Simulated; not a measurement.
SrBr2 in the CdCl2 structure (it has left that coordination), relaxed with r2SCAN+rVV10, was run in a plane-wave code under altered settings. All numbers are computed, without spin polarisation but where a row says otherwise.

```
CELL_PARAMETERS angstrom
2.59881 1.50042 4.24184
-2.59881 1.50042 4.24184
0.00000 -3.00085 4.24184
ATOMIC_POSITIONS crystal
Sr 0.00000 0.00000 0.00000
Br 0.25007 0.25007 0.25007
Br 0.74993 0.74993 0.74993
```

The base run's other keys:
```yaml
kpoints:
  mp_grid: { grid: [4, 4, 4] }
hamiltonian:
  xc: hse06
scf:
  occupations: { method: fixed }
  n_extra_bands: 4
```

It takes 12 iterations with 1917 plane waves at 420 eV and 13 k points, and leaves a mean stress of +0.83 GPa. The gap over this mesh is 5.391 eV. It ran on 4 threads of Arm Neoverse N1, on a shared host.

Outcomes, with energy and stress as changes against the base:
```
                                    setting    outcome  ΔF (meV/atom)  Δ mean stress (GPa)  gap on the mesh (eV)  iterations  wall time
  PBE hybrid, exx coeff 0.05, omega 0.3 1/Å  converged              –                 +0.4                 4.442           9       17 s
      PBE hybrid, exx coeff 0.3, unscreened  converged              –                 -0.1                 6.459          13       18 s
   PBE hybrid, exx coeff 0.4, omega 0.5 1/Å  converged              –                 -0.1                 5.222          13       18 s
      PBE hybrid, exx coeff 0.5, unscreened  converged              –                 -0.5                 7.978          16       21 s
PBE hybrid, exx coeff 1.5, omega 0.2078 1/Å    refused              –                    –                     –           –     0.04 s
           scf.mixing.preconditioner: resta  converged            0.0                  0.0                 5.391          13       18 s
```
A dash marks a value that wasn't obtained or can't be compared. Stress is positive in compression. The base took 18 s.

- PBE hybrid, exx coeff 0.05, omega 0.3 1/Å. That is 5 % exact exchange, screened with ω = 0.3 1/Å, against HSE06's 25 % screened at 0.208 1/Å. The mean stress moves by +0.4 GPa and the gap on the mesh by -0.949 eV (to 4.442). Totals of different functionals aren't comparable.
- PBE hybrid, exx coeff 0.3, unscreened. That is 30 % exact exchange, at all ranges, against HSE06's 25 % screened at 0.208 1/Å. The mean stress moves by -0.1 GPa and the gap on the mesh by +1.068 eV (to 6.459). Totals of different functionals aren't comparable.
- PBE hybrid, exx coeff 0.4, omega 0.5 1/Å. That is 40 % exact exchange, screened with ω = 0.5 1/Å, against HSE06's 25 % screened at 0.208 1/Å. The mean stress moves by -0.1 GPa and the gap on the mesh by -0.169 eV (to 5.222). Totals of different functionals aren't comparable.
- PBE hybrid, exx coeff 0.5, unscreened. That is 50 % exact exchange, at all ranges, against HSE06's 25 % screened at 0.208 1/Å. The mean stress moves by -0.5 GPa and the gap on the mesh by +2.586 eV (to 7.978). Totals of different functionals aren't comparable.
- PBE hybrid, exx coeff 1.5, omega 0.2078 1/Å. The program doesn't start. Error: invalid value for `hamiltonian.xc.exx.coeff`: must be finite and in (0, 1]; got 1.5

Within 1 meV an atom, 0.1 GPa and 0.005 eV of the base stay: scf.mixing.preconditioner: resta.

The runs are scalar-relativistic, without spin-orbit coupling.

The stress of a hybrid is loosely converged in these runs.

The meshes of the hybrids are coarse, so their gaps aren't converged to the digits shown.
